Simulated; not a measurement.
An input:

```yaml
crystal:
  lattice:
    - [-1.3231982359, 1.3231982359, 1.3231982359]
    - [1.3231982359, -1.3231982359, 1.3231982359]
    - [1.3231982359, 1.3231982359, -1.3231982359]
  atoms:
    - { symbol: Fe, position: [0.0, 0.0, 0.0] }
hamiltonian:
  xc: pbe
  pseudopotentials:
    kind: paw
    paw:
      Fe: "pseudopotentials/Fe.paw"
basis:
  ecutwfc: 420
  fft_grid_basis: typed
kpoints:
  mp_grid: { grid: [26, 26, 26], shift: [0, 0, 0] }
magnetization:
  spin_polarized: false
scf:
  occupations: { method: fermi_dirac, width: 0.1 }
output:
  stress: true
```

Terminal output

```
Engine: dft, x86_64-unknown-linux-gnu
Pseudopotentials: kind: paw
Pseudopotential: Fe, paw, valence charge 16, recommended cutoff 420 eV (normal) 
Functional definition: PBE
  parameter kappa = 0.804
  parameter beta = 0.06672455060314922
  exchange = pbe_x(kappa = kappa, mu = beta*pi^2/3)
  correlation = pbe_c(beta = beta)
Crystal: 1 atoms, lattice volume = 9.267 Å³
Basis set: ecut = 420 eV, 177 PW (Γ)
Bands: 12, of which v1, the nominal top of the filled ones, is band 8 counted from 1 (7 counted from 0)
Symmetry: 48 space group operations
Space group: Im-3m (ITA 229), of the structure as read, at distance tolerance 2.1e-5 Å
k-points: 511 of 17576
Non-local potential: Fe, projectors of the file, l = 0: 3, l = 1: 2, l = 2: 3, l = 3: 1
PAW form: soft (Blöchl's): semilocal exchange-correlation on the pseudo side does not see the compensation charge
PAW one-centre angular grid: Fe, 590 points (default); XC on 64 Gauss nodes
Initial density: superposition of atomic densities (neutral atoms: chi_scale 0, normalization atom), corrected by the library's trained network
Initial wavefunctions: pseudopotential atomic-orbital guess
Functional: x = pbe(κ = 0.804, μ = 0.2195149727645171), c = pbe(β = 0.06672455060314922)
SCF iter   1: F=—  HF=-4479.903942 eV  |F-HF|=—  |Δ(HF+E_count)|=         —  Δρ=1.08e-2  dr2=6.15e-3  ethr=1.77e-3  ⟨swp⟩=4.9  Hψ=32984  notcnv=0
SCF iter   2: F=—  HF=-4479.903253 eV  |F-HF|=—  |Δ(HF+E_count)|=   6.88e-4  Δρ=7.50e-3  dr2=2.75e-3  ethr=3.85e-5  ⟨swp⟩=2.6  Hψ=15344  notcnv=0
SCF iter   3: F=—  HF=-4479.902348 eV  |F-HF|=—  |Δ(HF+E_count)|=   9.05e-4  Δρ=1.82e-3  dr2=9.67e-5  ethr=1.72e-5  ⟨swp⟩=2.4  Hψ=9796  notcnv=0
SCF iter   4: F=—  HF=-4479.902344 eV  |F-HF|=—  |Δ(HF+E_count)|=   3.98e-6  Δρ=2.15e-4  dr2=2.13e-6  ethr=6.05e-7  ⟨swp⟩=2.1  Hψ=10440  notcnv=0
iter 5 did not close the SCF: its close was put off for the readings that it lacked (scf_convergence_deferred on its scf_iter line)
SCF iter   5: F=-4479.902344 eV  HF=-4479.902344 eV  |F-HF|=2.14e-9  |Δ(HF+E_count)|=   2.57e-8  Δρ=1.72e-5  dr2=1.07e-8  ethr=1.33e-8  ⟨swp⟩=2.5  Hψ=8320  notcnv=0
SCF iter   6: F=-4479.902344 eV  HF=-4479.902344 eV  |F-HF|=0.00e0  |Δ(HF+E_count)|=   5.39e-9  Δρ=8.82e-7  dr2=2.26e-11  ethr=6.69e-11  ⟨swp⟩=2.5  Hψ=21811  notcnv=0
SCF 1 converged in 6 iterations: F = -4479.902344 eV  dr2 = 2.26e-11
SCF converged after 6 iterations
Free energy (F): -4479.902344 eV
Harris-Foulkes:  -4479.902344 eV  (|F-HF|=0.00e0)
Internal energy: -4479.814391 eV  (E = F + TS)
E sigma→0 (E₀):  -4479.858367 eV
Entropy (-TS):   -0.087953 eV (-87.953 meV/atom)
Fermi energy:    23.777375 eV
--- Per-component energies (eV) ---
  E_band       = -137.672200
  E_kinetic    = 358.984416
  E_local      = -1807.583571  (includes V_loc(G=0)·N_el)
  E_nonlocal   = 214.127118
  E_hartree    = 774.017875
  E_xc         = -120.580457
  E_vxc        = -155.478964  (∫ρ·V_xc dr)
  E_paw        = -1364.137511  (= ΣΔE_a)
  E_vpaw       = -295.757781  (= ΣTr[D̂ρ^β])
  E_aug_tail   = 0.000611  (compensation charges beyond the density's cutoff)
  E_ewald      = -2534.642871
  E_smearing   = -0.087953  (= −TS)
  E_closure    = 0.000000  (closes the sum)
  Σ components = -4479.902344   (vs F -4479.902344, Δ=0.00e0)
--- Stress (GPa, compression-positive) ---
       45.482501       0.000000      -0.000000
       -0.000000      45.482501       0.000000
       -0.000000       0.000000      45.482501
  P = ⅓ Tr σ = 45.4825 GPa (454.825 kbar)
```

The PBE equation of state behind this took 6.3 s of wall time on one thread (processor not recorded). The program was a development build.
